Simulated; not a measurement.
Runs of the program on InPd. The structure is cubic, space group Fm-3m (No. 225). Conventional cell: a = 5.492 Å, b = 5.492 Å, c = 5.492 Å, α = 90.00°, β = 90.00°, γ = 90.00°. Around In (site symmetry m-3m) lie 6 Pd at 2.75 Å. Pd (site symmetry m-3m) is surrounded by 6 In at 2.75 Å. The cell was built by a generator and needn't be a form met in nature.

| task | spin | cell | k mesh | target pressure (GPa) | points for each segment of the path | gap on the mesh (eV) | pressure (GPa) | relaxed volume (Å³/atom) |
| --- | --- | --- | --- | --- | --- | --- | --- | --- |
| relaxation of cell and atoms | off | relaxed to 30 GPa | 8 × 8 × 8 | 30 | - | none | 30.0 | - |
| relaxation of cell and atoms | off | relaxed | 6 × 6 × 6 | - | - | none | 0.0 | (a) |
| band structure | off | as given | 6 × 6 × 6 | - | 14 | none | 0.1 | - |
| relaxation of cell and atoms | off | relaxed to 20 GPa | 8 × 8 × 8 | 20 | - | none | 20.0 | - |
| band structure | SOC, no magnetisation | as given | 6 × 6 × 6 | - | 14 | none | 0.0 | - |
| relaxation of cell and atoms | off | relaxed to 10 GPa | 8 × 8 × 8 | 10 | - | none | 10.0 | - |
| relaxation of cell and atoms | SOC, no magnetisation | relaxed | 6 × 6 × 6 | - | - | none | 0.0 | 20.71 |

Alike in all rows: level PBE; potentials or basis built-in PAW; cutoff (eV) 420; smearing fermi-dirac 0.05 eV.

Problem. Fill in the values left out.

Solution. (a) 20.74.

Caveats: the plane-wave basis is chosen anew once the cell has moved, so the energies of steps on either side of that aren't comparable (some runs); the volume moved by over 15 % (some runs); spin-orbit coupling is left out, which moves the levels of the heavy elements (some runs).

A k mesh can miss the band edges, and rows without SOC leave out spin-orbit coupling on In, Pd.

A gap of «none» marks a metal or a gap under the smearing width.

Wall times with 2 atoms in the input: PBE band structure, 3.4 s; PBE cell relaxation (4 runs), 4.1 to 9.6 s each; PBE cell relaxation with spin-orbit coupling, 11 s; PBE band structure with spin-orbit coupling, 42 s. They ran on 2 threads of Arm Neoverse N1. Launch command: `dft run input.yaml --threads 2 --pin off --max-ram 5632MiB --backend cpu --events-out ev --progress --plain --runs-dir out`. The times give a sense of scale, and aren't a controlled comparison. The hosts were shared, so the times are rough. The program was a development build.
